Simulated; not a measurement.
Input

```yaml
crystal:
  lattice:
    - [2.975747691, 0.0, 0.0]
    - [-1.4878738455, 2.5770730957, 0.0]
    - [0.0, 0.0, 10.0676201163]
  atoms:
    - { symbol: As, position: [0.0, 1.0, 1.0] }
    - { symbol: As, position: [0.0, 1.0, 0.5] }
    - { symbol: As, position: [0.3333333333, 0.6666666667, 0.25] }
    - { symbol: As, position: [0.6666666667, 0.3333333333, 0.75] }
hamiltonian:
  xc: pbe
  pseudopotentials:
    kind: paw
    paw:
      As: "pseudopotentials/As.paw"
basis:
  ecutwfc: 420
  fft_grid_basis: typed
kpoints:
  mp_grid: { grid: [14, 14, 4], shift: [0, 0, 0] }
magnetization:
  spin_polarized: false
scf:
  occupations: { method: fermi_dirac, width: 0.1 }
  lower_state_search: "off"
output:
  stress: true
  write_density: true
  write_potential: true
  elf: true
  volumetric_format: npy
```

and its output:

```
Engine: dft, x86_64-unknown-linux-gnu
Pseudopotentials: kind: paw
Pseudopotential: As, paw, valence charge 15, recommended cutoff 420 eV (normal) 
Functional definition: PBE
  parameter kappa = 0.804
  parameter beta = 0.06672455060314922
  exchange = pbe_x(kappa = kappa, mu = beta*pi^2/3)
  correlation = pbe_c(beta = beta)
Crystal: 4 atoms, lattice volume = 77.206 Å³
Basis set: ecut = 420 eV, 1485 PW (Γ)
Bands: 36, of which v1, the nominal top of the filled ones, is band 30 counted from 1 (29 counted from 0)
Symmetry: 24 space group operations
Space group: P63/mmc (ITA 194), of the structure as read, at distance tolerance 4.3e-5 Å
k-points: 72 of 784
Non-local potential: As, projectors of the file, l = 0: 2, l = 1: 2, l = 2: 3, l = 3: 1
PAW form: soft (Blöchl's): semilocal exchange-correlation on the pseudo side does not see the compensation charge
PAW one-centre angular grid: As, 590 points (default); XC on 64 Gauss nodes
Initial density: superposition of atomic densities (neutral atoms: chi_scale 0, normalization atom), corrected by the library's trained network
Initial wavefunctions: pseudopotential atomic-orbital guess
Functional: x = pbe(κ = 0.804, μ = 0.2195149727645171), c = pbe(β = 0.06672455060314922)
SCF iter   1: F=—  HF=-19422.524815 eV  |F-HF|=—  |Δ(HF+E_count)|=         —  Δρ=1.68e-3  dr2=1.83e-3  ethr=1.77e-3  ⟨swp⟩=5.4  Hψ=9434  notcnv=0
SCF iter   2: F=—  HF=-19422.524718 eV  |F-HF|=—  |Δ(HF+E_count)|=   9.67e-5  Δρ=1.03e-3  dr2=7.18e-4  ethr=3.05e-6  ⟨swp⟩=1.6  Hψ=3310  notcnv=0
SCF iter   3: F=—  HF=-19422.525055 eV  |F-HF|=—  |Δ(HF+E_count)|=   3.37e-4  Δρ=1.40e-4  dr2=1.96e-5  ethr=1.20e-6  ⟨swp⟩=2.0  Hψ=3262  notcnv=0
SCF iter   4: F=—  HF=-19422.525040 eV  |F-HF|=—  |Δ(HF+E_count)|=   1.51e-5  Δρ=8.40e-5  dr2=4.18e-6  ethr=3.27e-8  ⟨swp⟩=2.0  Hψ=4703  notcnv=0
SCF iter   5: F=—  HF=-19422.525042 eV  |F-HF|=—  |Δ(HF+E_count)|=   1.94e-6  Δρ=1.60e-5  dr2=1.70e-7  ethr=6.97e-9  ⟨swp⟩=2.0  Hψ=3259  notcnv=0
SCF iter   6: F=-19422.525042 eV  HF=-19422.525042 eV  |F-HF|=1.98e-8  |Δ(HF+E_count)|=   3.51e-8  Δρ=3.96e-6  dr2=1.03e-8  ethr=1.67e-10  ⟨swp⟩=7.5  Hψ=15688  notcnv=0
SCF 1 converged in 6 iterations: F = -19422.525042 eV  dr2 = 1.03e-8
SCF converged after 6 iterations
Free energy (F): -19422.525042 eV
Harris-Foulkes:  -19422.525042 eV  (|F-HF|=1.98e-8)
Internal energy: -19422.456671 eV  (E = F + TS)
E sigma→0 (E₀):  -19422.490856 eV
Entropy (-TS):   -0.068372 eV (-17.093 meV/atom)
Fermi energy:    12.348853 eV
--- Per-component energies (eV) ---
  E_band       = -835.049341
  E_kinetic    = 406.899661
  E_local      = -5856.454370  (includes V_loc(G=0)·N_el)
  E_nonlocal   = -2684.408678
  E_hartree    = 3339.757056
  E_xc         = -316.670731
  E_vxc        = -316.448698  (∫ρ·V_xc dr)
  E_paw        = -7335.835881  (= ΣΔE_a)
  E_vpaw       = 935.849892  (= ΣTr[D̂ρ^β])
  E_aug_tail   = 0.000029  (compensation charges beyond the density's cutoff)
  E_ewald      = -6975.743757
  E_smearing   = -0.068372  (= −TS)
  E_closure    = 0.000000  (closes the sum)
  Σ components = -19422.525042   (vs F -19422.525042, Δ=0.00e0)
--- Stress (GPa, compression-positive) ---
       -0.371341       0.000000       0.000000
        0.000000      -0.371341       0.000000
        0.000000       0.000000       0.418831
  P = ⅓ Tr σ = -0.1080 GPa (-1.080 kbar)
--- Band table (eV; the first three rows and the last of 72) ---
  k-point 0: bands = ["-23.9618", "-23.9618", "-23.9605", "-23.9605", "-23.9572", "-23.9572", "-23.9563", "-23.9559", "-23.9559", "-23.9548", "-23.9492", "-23.9480", "-23.9398", "-23.9398", "-23.9331", "-23.9331", "-23.9285", "-23.9285", "-23.9217", "-23.9217", "-2.7278", "-1.3944", "-1.3809", "1.2359", "5.5943", "10.8875", "10.8933", "16.6560", "16.6560", "17.2994", "17.2994", "17.3568", "17.3568", "17.4698", "18.1565", "18.1565"]
  k-point 1: bands = ["-23.9616", "-23.9616", "-23.9606", "-23.9606", "-23.9571", "-23.9571", "-23.9562", "-23.9562", "-23.9561", "-23.9551", "-23.9490", "-23.9482", "-23.9391", "-23.9391", "-23.9348", "-23.9348", "-23.9268", "-23.9268", "-23.9224", "-23.9224", "-2.6423", "-1.9658", "-0.6728", "0.8818", "6.1194", "9.0248", "12.8886", "16.6644", "16.7036", "16.7036", "17.0569", "17.0569", "17.6207", "17.6207", "18.0843", "18.0843"]
  k-point 2: bands = ["-23.9610", "-23.9610", "-23.9610", "-23.9610", "-23.9567", "-23.9567", "-23.9567", "-23.9567", "-23.9556", "-23.9556", "-23.9486", "-23.9486", "-23.9373", "-23.9373", "-23.9373", "-23.9373", "-23.9242", "-23.9242", "-23.9242", "-23.9242", "-2.3870", "-2.3870", "0.1293", "0.1293", "7.3823", "7.3823", "14.9036", "14.9036", "16.8419", "16.8419", "16.8419", "16.8419", "17.8892", "17.8892", "17.8892", "17.8892"]
  k-point 71: bands = ["-23.9573", "-23.9573", "-23.9503", "-23.9503", "-23.9476", "-23.9476", "-23.9419", "-23.9419", "-23.9412", "-23.9412", "-23.9395", "-23.9395", "-23.9350", "-23.9350", "-23.9342", "-23.9342", "-23.9220", "-23.9220", "-23.9197", "-23.9197", "2.8137", "2.8137", "3.2461", "3.2461", "7.3568", "7.3568", "8.2219", "8.2219", "8.9347", "8.9347", "9.8745", "9.8745", "13.1993", "13.1993", "13.9373", "13.9373"]
```

Command:

```sh
dft run input.yaml --threads 1 --pin off --max-ram 3584MiB --backend cpu --events-out ev --progress --plain --runs-dir out
```

On 1 thread of Intel(R) Xeon(R) Platinum 8259CL CPU @ 2.50GHz (Skylake/Cascade Lake) (shared host) this took about 17 s of wall time and 15 s of CPU time.
